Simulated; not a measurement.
Screening candidate structures of OsBr₄

Theory: DFT PBE, scalar-relativistic, plane waves, PAW. The screen uses 420 eV, coarse Γ-centred meshes (up to 0.6 Å⁻¹ on the start cell), Gaussian smearing of 0.15 eV, tolerances of 0.08 eV/Å and 0.8 GPa and 16 steps at most, with the symmetry of each start kept. Magnetic atoms start with parallel moments. Energies are free energies per atom, good to about 0.1 eV/atom between metallic cells, end volumes are rough, and groups of ends are read at 0.1 Å.

The candidates are structure types from databases with the species swapped and random cells on Wyckoff sites, with guessed sizes. Not shown: 1 further candidate, unfinished, in doubt or set aside.

```
 #              made from                      sites  V start (Å³/atom)
 1    random sites (P3m1)   Os 1b; Br 1b, 1b, 1a, 1a               35.4
 2   random sites (Pm-3m)           Os 1a; Br 3d, 1b               35.8
 3  random sites (P6/mmm)               Os 1b; Br 4h               31.4
 4    random sites (R-3m)           Os 3a; Br 9e, 3b               30.9
 5   random sites (P-3m1)           Os 1b; Br 2c, 2d               33.6
 6     random sites (R3m)           Os 3a; Br 9b, 3a               33.7
 7    random sites (P4mm)               Os 1b; Br 4e               34.6
 8  random sites (P4/mmm)               Os 1b; Br 4i               31.8
 9    random sites (R-3m)           Os 3b; Br 3a, 9e               36.2
10    random sites (R-3m)           Os 3a; Br 9d, 3b               32.5
11   random sites (Im-3m)               Os 2a; Br 8c               32.9
12   random sites (Pm-3m)           Os 1b; Br 3d, 1a               29.7
13    random sites (C2/m)       Os 2b; Br 2c, 4i, 2a               34.4
14      FeCl4 cell (Cmmm)           Os 2c; Br 4j, 4g               29.8
15      CrAu4 cell (I4/m)               Os 2a; Br 8h               28.3
16      SnI4 cell (P-43m)               Os 1a; Br 4e               37.3
17  random sites (P4/mbm)       Os 2d; Br 2c, 4h, 2a               37.1
18   random sites (F-43m)              Os 4b; Br 16e               36.6
19  random sites (P6/mmm)               Os 1a; Br 4h               32.9
20   random sites (F-43m)  Os 4b, 4d; Br 24f, 4c, 4a               30.0
21   random sites (Fd-3m)              Os 8b; Br 32e               36.7
22   random sites (I-43m)               Os 2a; Br 8c               34.0
```

Question: What does the screen give?

Answer: The lowest end has space group Cmmm (No. 65) and 35.0 Å³/atom; only candidate 14 reaches it. The lowest start before relaxing, candidate 14, is that one.

| # | E start (eV/atom) | E end (eV/atom) | end group | V end (Å³/atom) | finished | same end as |
| --- | --- | --- | --- | --- | --- | --- |
| 14 | 0.09 | 0.00 | Cmmm | 35.0 | yes | - |
| 16 | 0.27 | 0.21 | P-43m | 47.9 | yes | - |
| 22 | 0.60 | 0.21 | I-43m | 45.9 | yes | - |
| 6 | 4.61 | 0.21 | R3m | 45.0 | yes | - |
| 15 | 1.46 | 0.40 | I4/m | 30.0 | yes | - |
| 8 | 2.23 | 0.44 | P4/mmm | 27.8 | yes | - |
| 13 | 0.93 | 0.50 | C2/m | 27.0 | yes | - |
| 10 | 2.31 | 0.56 | R-3m | 26.0 | stopped early | - |
| 2 | 0.81 | 0.57 | Pm-3m | 27.4 | yes | - |
| 9 | 0.92 | 0.57 | R-3m | 27.2 | yes | 10 |
| 1 | 3.40 | 0.75 | P3m1 | 26.7 | yes | - |
| 11 | 0.97 | 0.77 | Im-3m | 26.0 | yes | - |
| 20 | 2.78 | 0.91 | F-43m | 33.3 | yes | - |
| 5 | 2.83 | 0.98 | P6/mmm | 43.2 | stopped early | - |
| 12 | 1.42 | 1.41 | Pm-3m | 30.6 | yes | - |
| 3 | 1.93 | 1.42 | P6/mmm | 29.8 | yes | - |
| 4 | 1.73 | 1.44 | R-3m | 37.6 | yes | - |
| 19 | 2.27 | 1.46 | P6/mmm | 35.0 | yes | - |
| 17 | 1.81 | 1.65 | P4/mmm | 41.4 | yes | - |
| 7 | 3.12 | 1.74 | P4/mmm | 43.5 | yes | - |
| 18 | 2.21 | 1.81 | F-43m | 35.5 | yes | - |
| 21 | 4.30 | 1.89 | Fd-3m | 84.2 | yes | - |

Energies count from the lowest end; groups are read at 0.1 Å. Cells stopped early, at the step cap or the time limit, are upper bounds. Ends are matched loosely, so a merged end can be a slightly distorted copy, and ends listed apart can be strained forms of one structure.

No dispersion correction is applied, so the spacing and binding between layers, chains or molecules are poorly described (Cmmm, P-43m, I-43m, R3m), and this can change margins and order among such cells. These runs have no spin–orbit coupling, which can matter for Os. The starting moments died out in most of the four lowest ends; another start or a finer mesh might hold them. The runs shown took about 20 CPU minutes on Arm Neoverse V2, a shared host. Some structure types and database cells were kept out of the candidates from the start, so a known form may be missing.
